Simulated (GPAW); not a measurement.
Crystal: CrF2.

```
CELL_PARAMETERS angstrom
3.03648 0.00000 0.00000
-1.51824 2.62967 0.00000
0.00000 0.00000 4.89848
ATOMIC_POSITIONS crystal
Cr 0.00000 0.00000 0.00000
F 0.33333 0.66667 0.25200
F 0.66667 0.33333 0.74800
```

Measurements of this composition are mostly on another form, of space group No. 14.

Base run:

```yaml
Program: GPAW 26.7.0
Functional: RPBE
Potentials_or_basis: the program's PAW data sets (release 1.2.1) made for this functional
Cutoff: 800 eV
Basis: pw
k_mesh: 7 × 7 × 5
Occupations: fermi-dirac, width 0.05 eV
Spin: collinear spin, ferromagnetic start
Starting_moments: "[3.0, 0.0, 0.0] μB"
```

Its results: pressure 4.3 GPa; net moment 4.00 μB per cell; site moments Cr +3.51; F +0.04 μB; largest force 0.827 eV/Å.

Task: The run is repeated on the same cell with these changes: functional from RPBE to revPBE. What comes out?

Result: Pressure 3.4 GPa; net moment 4.00 μB per cell; site moments Cr +3.50; F +0.04 μB; largest force 0.883 eV/Å.

Caveats: a cell with one magnetic atom can't hold antiferromagnetic order, which such compounds often take.

Wall time of the runs with 3 atoms in the input: revPBE band structure, 56 s; RPBE band structure, 56 s. They ran on one thread of Intel Xeon 6975P-C (Granite Rapids). Each time covers all that its run computed. The hosts were shared with other jobs, which can slow a run.
